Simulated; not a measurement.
This is a relaxation of cell and atoms with a plane-wave code on an ordered 6-atom cell of In3AsN2 on the zincblende lattice (P3m1); the level of theory is PBE. It starts from a guessed cell.

```yaml
crystal:
  lattice:
    - [3.5965041397, 0.0, 0.0]
    - [-1.7982520698, 3.1146639498, 0.0]
    - [0.0, 0.0, 8.8096]
  atoms:
    - { symbol: "N", position: [0.0, 0.0, 0.0] }
    - { symbol: "N", position: [0.3333333333, 0.6666666667, 0.3333333333] }
    - { symbol: As, position: [0.6666666667, 0.3333333333, 0.6666666667] }
    - { symbol: In, position: [0.3333333333, 0.6666666667, 0.0833333333] }
    - { symbol: In, position: [0.6666666667, 0.3333333333, 0.4166666667] }
    - { symbol: In, position: [0.0, 0.0, 0.75] }
kpoints:
  mp_grid: { grid: [12, 12, 4] }
hamiltonian:
  xc: pbe
scf:
  occupations: { method: fermi_dirac, width: 0.02 }
relax:
  f_tol: 0.005
  cell: {}
```

The trajectory has 11 recorded frames, each with fractional positions and then forces in eV/Å along x, y and z. The last, and any step after a large change of cell, is solved on a basis re-selected at its cell; pressure is positive in compression.

Step 1: energy 0.0 meV/atom from step 1, largest force component 6.601 eV/Å, pressure +34.33 GPa; a = 3.597 Å, b = 3.597 Å, c = 8.810 Å, α = 90.00°, β = 90.00°, γ = 120.00°
```
N  0.0000 0.0000 0.0000     0.000   0.000   0.217
N  0.3333 0.6667 0.3333     0.000   0.000  -0.415
As 0.6667 0.3333 0.6667     0.000   0.000   0.185
In 0.3333 0.6667 0.0833     0.000   0.000   0.098
In 0.6667 0.3333 0.4167     0.000   0.000  -6.601
In 0.0000 0.0000 0.7500     0.000   0.000   6.516
```

Step 2: energy -525.7 meV/atom from step 1, largest force component 2.485 eV/Å, pressure +10.88 GPa; a = 3.737 Å, b = 3.737 Å, c = 9.078 Å, α = 90.00°, β = 90.00°, γ = 120.00°
```
N  0.0000 0.0000 0.0087     0.000   0.000   0.564
N  0.3333 0.6667 0.3278     0.000   0.000  -0.570
As 0.6667 0.3333 0.6638     0.000   0.000  -0.988
In 0.3333 0.6667 0.0830     0.000   0.000   0.136
In 0.6667 0.3333 0.3946     0.000   0.000  -1.626
In 0.0000 0.0000 0.7721     0.000   0.000   2.485
```

Step 3: energy -644.0 meV/atom from step 1, largest force component 0.715 eV/Å, pressure +2.92 GPa; a = 3.740 Å, b = 3.740 Å, c = 9.512 Å, α = 90.00°, β = 90.00°, γ = 120.00°
```
N  0.0000 0.0000 0.0161     0.000   0.000   0.300
N  0.3333 0.6667 0.3184     0.000   0.000  -0.234
As 0.6667 0.3333 0.6532     0.000   0.000   0.350
In 0.3333 0.6667 0.0865     0.000   0.000   0.072
In 0.6667 0.3333 0.3846     0.000   0.000  -0.715
In 0.0000 0.0000 0.7912     0.000   0.000   0.226
```

Step 4: energy -653.6 meV/atom from step 1, largest force component 0.367 eV/Å, pressure +1.05 GPa; a = 3.748 Å, b = 3.748 Å, c = 9.631 Å, α = 90.00°, β = 90.00°, γ = 120.00°
```
N  0.0000 0.0000 0.0188     0.000   0.000   0.164
N  0.3333 0.6667 0.3144     0.000   0.000   0.015
As 0.6667 0.3333 0.6532     0.000   0.000   0.356
In 0.3333 0.6667 0.0868     0.000   0.000  -0.008
In 0.6667 0.3333 0.3806     0.000   0.000  -0.367
In 0.0000 0.0000 0.7962     0.000   0.000  -0.162
```

Step 5: energy -655.2 meV/atom from step 1, largest force component 0.269 eV/Å, pressure +0.18 GPa; a = 3.763 Å, b = 3.763 Å, c = 9.681 Å, α = 90.00°, β = 90.00°, γ = 120.00°
```
N  0.0000 0.0000 0.0205     0.000   0.000   0.054
N  0.3333 0.6667 0.3133     0.000   0.000  -0.004
As 0.6667 0.3333 0.6577     0.000   0.000  -0.269
In 0.3333 0.6667 0.0863     0.000   0.000  -0.065
In 0.6667 0.3333 0.3751     0.000   0.000   0.191
In 0.0000 0.0000 0.7970     0.000   0.000   0.092
```

Step 6: energy -656.0 meV/atom from step 1, largest force component 0.030 eV/Å, pressure 0.00 GPa; a = 3.770 Å, b = 3.770 Å, c = 9.643 Å, α = 90.00°, β = 90.00°, γ = 120.00°
```
N  0.0000 0.0000 0.0212     0.000   0.000  -0.030
N  0.3333 0.6667 0.3139     0.000   0.000  -0.011
As 0.6667 0.3333 0.6558     0.000   0.000   0.023
In 0.3333 0.6667 0.0860     0.000   0.000   0.012
In 0.6667 0.3333 0.3765     0.000   0.000   0.006
In 0.0000 0.0000 0.7966     0.000   0.000   0.000
```

Step 7: energy -656.1 meV/atom from step 1, largest force component 0.003 eV/Å, pressure +0.01 GPa; a = 3.770 Å, b = 3.770 Å, c = 9.644 Å, α = 90.00°, β = 90.00°, γ = 120.00°
```
N  0.0000 0.0000 0.0209     0.000   0.000  -0.001
N  0.3333 0.6667 0.3138     0.000   0.000  -0.003
As 0.6667 0.3333 0.6560     0.000   0.000   0.002
In 0.3333 0.6667 0.0860     0.000   0.000   0.001
In 0.6667 0.3333 0.3767     0.000   0.000   0.003
In 0.0000 0.0000 0.7965     0.000   0.000  -0.002
```

Step 8: energy -666.5 meV/atom from step 1, largest force component 0.006 eV/Å, pressure +0.56 GPa; a = 3.770 Å, b = 3.770 Å, c = 9.644 Å, α = 90.00°, β = 90.00°, γ = 120.00°
```
N  0.0000 0.0000 0.0209     0.000   0.000   0.003
N  0.3333 0.6667 0.3138     0.000   0.000  -0.006
As 0.6667 0.3333 0.6560     0.000   0.000   0.004
In 0.3333 0.6667 0.0860     0.000   0.000   0.000
In 0.6667 0.3333 0.3767     0.000   0.000   0.002
In 0.0000 0.0000 0.7965     0.000   0.000  -0.003
```

Step 9: energy -666.6 meV/atom from step 1, largest force component 0.016 eV/Å, pressure -0.04 GPa; a = 3.775 Å, b = 3.775 Å, c = 9.689 Å, α = 90.00°, β = 90.00°, γ = 120.00°
```
N  0.0000 0.0000 0.0207     0.000   0.000  -0.008
N  0.3333 0.6667 0.3135     0.000   0.000   0.001
As 0.6667 0.3333 0.6561     0.000   0.000   0.006
In 0.3333 0.6667 0.0862     0.000   0.000  -0.005
In 0.6667 0.3333 0.3768     0.000   0.000  -0.010
In 0.0000 0.0000 0.7967     0.000   0.000   0.016
```

Step 10: energy -666.6 meV/atom from step 1, largest force component 0.001 eV/Å, pressure 0.00 GPa; a = 3.775 Å, b = 3.775 Å, c = 9.687 Å, α = 90.00°, β = 90.00°, γ = 120.00°
```
N  0.0000 0.0000 0.0207     0.000   0.000   0.001
N  0.3333 0.6667 0.3135     0.000   0.000   0.000
As 0.6667 0.3333 0.6562     0.000   0.000   0.000
In 0.3333 0.6667 0.0862     0.000   0.000  -0.001
In 0.6667 0.3333 0.3767     0.000   0.000   0.001
In 0.0000 0.0000 0.7968     0.000   0.000  -0.001
```

Step 11: energy -666.8 meV/atom from step 1, largest force component 0.001 eV/Å, pressure 0.00 GPa; a = 3.775 Å, b = 3.775 Å, c = 9.687 Å, α = 90.00°, β = 90.00°, γ = 120.00°
```
N  0.0000 0.0000 0.0207     0.000   0.000   0.001
N  0.3333 0.6667 0.3135     0.000   0.000   0.000
As 0.6667 0.3333 0.6562     0.000   0.000   0.000
In 0.3333 0.6667 0.0862     0.000   0.000  -0.001
In 0.6667 0.3333 0.3767     0.000   0.000   0.001
In 0.0000 0.0000 0.7968     0.000   0.000  -0.001
```

The walk took 9 steps, besides SCFs solved again on a fresh basis, and changed the volume by +21.1 %. The last SCF, on a fresh basis, lies 667 meV an atom below the first. Final cell: the symmetry is P3m1 (No. 156, trigonal); a = 3.775 Å, c = 9.687 Å in the conventional setting, 19.92 Å³ an atom. N is surrounded by 4 In at 2.17–2.27 Å; N is surrounded by 4 In at 2.20–2.26 Å; As is surrounded by 4 In at 2.57–2.71 Å; In is surrounded by 4 N at 2.20–2.27 Å; In is surrounded by 3 N at 2.26 Å and 1 As at 2.71 Å; In is surrounded by 1 N at 2.17 Å and 3 As at 2.57 Å.

Command: `dft run input.yaml --threads 4 --pin off --max-ram 6451MiB --backend cpu --events-out ev --progress --plain --runs-dir out`. Wall time 73 s on 4 threads of Arm Neoverse V1, with other jobs on the host, load about 0.4 per core; peak host memory 0.58 GiB.

The structure was generated, not taken from experiment, and needn't be the ground state; spin polarisation is off.
